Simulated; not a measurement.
CsCl-type ThTe

The computed numbers are results of PBE with spin–orbit coupling (two-component spinors) in a plane-wave PAW code at 420 eV, Γ-centred 10×10×10 mesh, 0.05 eV Gaussian smearing; PAW files: the program's generated set soft_2.

```
CELL_PARAMETERS angstrom
3.85268 0.00000 0.00000
0.00000 3.85268 0.00000
0.00000 0.00000 3.85268
ATOMIC_POSITIONS crystal
Th 0.00000 0.00000 0.00000
Te 0.50000 0.50000 0.50000
```

The start was a prototype's sites filled with these elements; the Crystallography Open Database holds the compound in this structure.

The run above is the reference. The same cell was run again with other input settings; several of them aren't fit for production, so the rows show the settings' effect and aren't properties of the material.

| keys changed | outcome | ΔE (meV/atom) | P (GPa) | gap on the mesh (eV) | cell moment (μB) | largest force component (eV/Å) | SCF iterations | rough core-seconds | new warnings |
| --- | --- | --- | --- | --- | --- | --- | --- | --- | --- |
| none (reference) | converged | 0.0 | -0.1 | metal | 0.00 (no moment typed) | 0.000 | – | – | – |
| hamiltonian.hubbard: {"sites": [{"species": "Th", "l": "f", "u_eff": 2.0}], "double_counting": "amf"}; basis.xc_grid: 3 | converged | – | -0.1 | metal | 0.00 (no moment typed) | 0.000 | 7 | 30 | filled band counts differ across k points |
| hamiltonian.dispersion: "d3bj"; scf.mixing.preconditioner: "local_kerker" | converged | – | -3.2 | metal | 0.00 (no moment typed) | 0.000 | 7 | 27 | – |
| scf.convergence.dr2_threshold: 1e-06; scf.occupations.method: "gaussian" → "cold"; scf.occupations.width: 0.05 → 0.15 | converged | -0.2 | -0.1 | metal | 0.00 (no moment typed) | 0.000 | 7 | 23 | force scf threshold loose; stress scf threshold loose |
| hamiltonian.xc: "pbe" → "lda"; scf.mixing.algorithm: "anderson"; scf.mixing.beta: 0.5; scf.mixing.ndim: 8 | converged | – | -5.1 | metal | 0.00 (no moment typed) | 0.000 | 9 | 30 | – |
| hamiltonian.xc: "pbe" → "pbesol"; scf.mixing.preconditioner: "kerker" | converged | – | -3.7 | metal | 0.00 (no moment typed) | 0.000 | 7 | 20 | – |
| hamiltonian.hubbard: {"sites": [{"species": "Th", "l": "f", "u_eff": 6.0}], "double_counting": "fll"}; scf.occupations.width: 0.05 → 0.025; basis.ecutrho_ratio: 4 → 9 | converged | – | 3.9 | metal | 0.00 (no moment typed) | 0.000 | 7 | 27 | filled band counts differ across k points |
| scf.occupations.method: "gaussian" → "fermi_dirac"; scf.occupations.width: 0.05 → 0.001; kpoints.mp_grid.grid: [10, 10, 10] → [3, 3, 3]; scf.eigensolver.kind: "davidson" | converged | 102.1 | 1.2 | metal | 0.00 (no moment typed) | 0.000 | 10 | 6 | – |

ΔE is the energy with the smearing extrapolated to zero. It is left out where the change alters the Hamiltonian or the spin treatment. The varied runs start from atomic densities (corrected by the program's trained start where that serves), with the default search for lower states unless a row changes it.

(1) What happens with these changes: hamiltonian.dispersion: "d4"; scf.mixing.algorithm: "broyden"; scf.mixing.beta: 0.2?

Answer:

(1) outcome converged, P (GPa) -3.2, gap on the mesh (eV) metal, cell moment (μB) 0.00 (no moment typed), largest force component (eV/Å) 0.000, SCF iterations 12, rough core-seconds 22.

The pair part of a dispersion correction pulls inward (a three-body part mostly pushes out), and in metals and ionic crystals with large ions it often overbinds.

1 further run (cut off, refused for memory, with changed atoms or starts, or in doubt) is left out.

Hardware for the timed runs behind this: 4 threads of Intel Xeon Platinum 8488C (Sapphire Rapids). The hosts were shared, and the program was a development build.
